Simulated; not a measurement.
Level of theory: DFT PBE, scalar-relativistic, plane waves, PAW. All cells share a 420 eV cutoff and Γ-centred k meshes spaced at most about 0.3 Å⁻¹ (about 0.25 or finer for metals, 2π included). No spin polarisation.

Each guess is relaxed in cell and atoms at zero pressure, on a coarse mesh first where it starts far from rest and then on a converged one. The steps can't lower the symmetry of the start, but it can rise. Energies are static (0 K, no zero-point motion).

Two unrelaxed guesses for Sn3PN:

A.

```
CELL_PARAMETERS angstrom
4.82121 0.00000 0.00000
0.00000 4.82121 0.00000
0.00000 0.00000 4.93448
ATOMIC_POSITIONS crystal
Sn 0.00000 0.00000 0.47900
Sn 0.50000 0.00000 0.95071
Sn 0.00000 0.50000 0.95071
P 0.00000 0.00000 0.00460
N 0.50000 0.50000 0.55898
```

B.

```
CELL_PARAMETERS angstrom
4.69424 0.00000 0.00000
0.00000 4.69424 0.00000
0.00000 0.00000 4.69424
ATOMIC_POSITIONS crystal
Sn 0.00000 0.50000 0.50000
Sn 0.50000 0.50000 0.00000
Sn 0.50000 0.00000 0.50000
P 0.00000 0.00000 0.00000
N 0.50000 0.50000 0.50000
```

Question: Where do they end, and which end is lower?

Answer: A ends lower, by 34 meV/atom. A: P4mm at 22.9 Å³/atom → P4mm at 26.0 Å³/atom; B: Pm-3m at 20.7 Å³/atom → Pm-3m (antiperovskite type) at 22.0 Å³/atom. Counting N or P atoms around Sn (for each partner element, those within 1.25 times its shortest distance or 1.15 times the sum of covalent radii, where it is the nearest in units of that sum or under 1.3; a slash parts the counts of unlike sites), the end of A has Sn 1/4 and the end of B has Sn 2. End of A. Conventional cell: a = 4.646 Å, c = 6.025 Å. Sn on a site of symmetry 4mm is surrounded by 1 P at 2.56 Å; around P lie 1 Sn at 2.56 Å and 4 Sn at 2.73 Å; around N lie 4 Sn at 2.34 Å; 1 more site not described. End of B. Conventional cell: a = 4.793 Å. Sn has 2 N at 2.40 Å, 4 P at 3.39 Å and 8 Sn at 3.39 Å; around P lie 12 Sn at 3.39 Å; around N lie 6 Sn at 2.40 Å.

Ends held by symmetry can be saddle points. Neither end is the lowest form computed: that has space group Amm2 (No. 38) and lies 156 meV/atom below the better end. Even the lowest of the cells shown lies +0.57 eV/atom against the elements. Some structure types and database cells were kept out of the candidates from the start, so a known form may be missing.
